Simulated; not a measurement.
## NiSb₂, a known structure type with other elements, at an estimated volume

```
Ni Sb
1.0
     5.83314    0.00000    0.00000
     0.00000    6.54168    0.00000
     0.00000    0.00000    3.11583
Ni Sb
2 4
Direct
  0.00000 0.00000 0.00000
  0.50000 0.50000 0.50000
  0.18120 0.35900 0.00000
  0.81880 0.64100 0.00000
  0.68120 0.14100 0.50000
  0.31880 0.85900 0.50000
```

Single point with PBE, spin-orbit coupling. Cutoff 420 eV, PAW datasets, 4×4×8 Γ-centred k mesh, fermi-dirac filling (width 0.1 eV).

The state carries no moments; the state need not be the lowest.

Problem. Where is the largest force?

Solution. The largest is on Sb3 (and as large on other atoms): 0.63 eV/Å, components (0.53, -0.33, 0.00). It makes 82° with the line to a nearest neighbour, Ni1 at 2.58 Å.

Problem. What happens at the Fermi level?

Solution. It is a metal, with about 3.3 states/eV a cell as the mean within 0.25 eV of the Fermi level, mostly Sb p (49 %) and Ni d (36 %).

Problem. Give the Bader charges.

Solution. Bader charges in e: Ni -0.20, Sb +0.10. In the mean Sb gives up most and Ni takes most, against the order of Pauling's electronegativities.

Problem. Is it stable against the elements?

Solution. -0.06 eV an atom against the elements' usual phases (free molecules for gases, crystals otherwise, with no correction for O₂ or N₂), so it is bound against them; other compounds may still compete. Relaxing would lower it.

Origin: a known structure type with other elements, at an estimated volume, so it need not be a known compound. Caveats: started without moments under time reversal, so no moment could form.

Timing: the run behind this (6 atoms in its input) needed 5.1 min (wall time) on 2 threads (processor not recorded). The program was a development build.
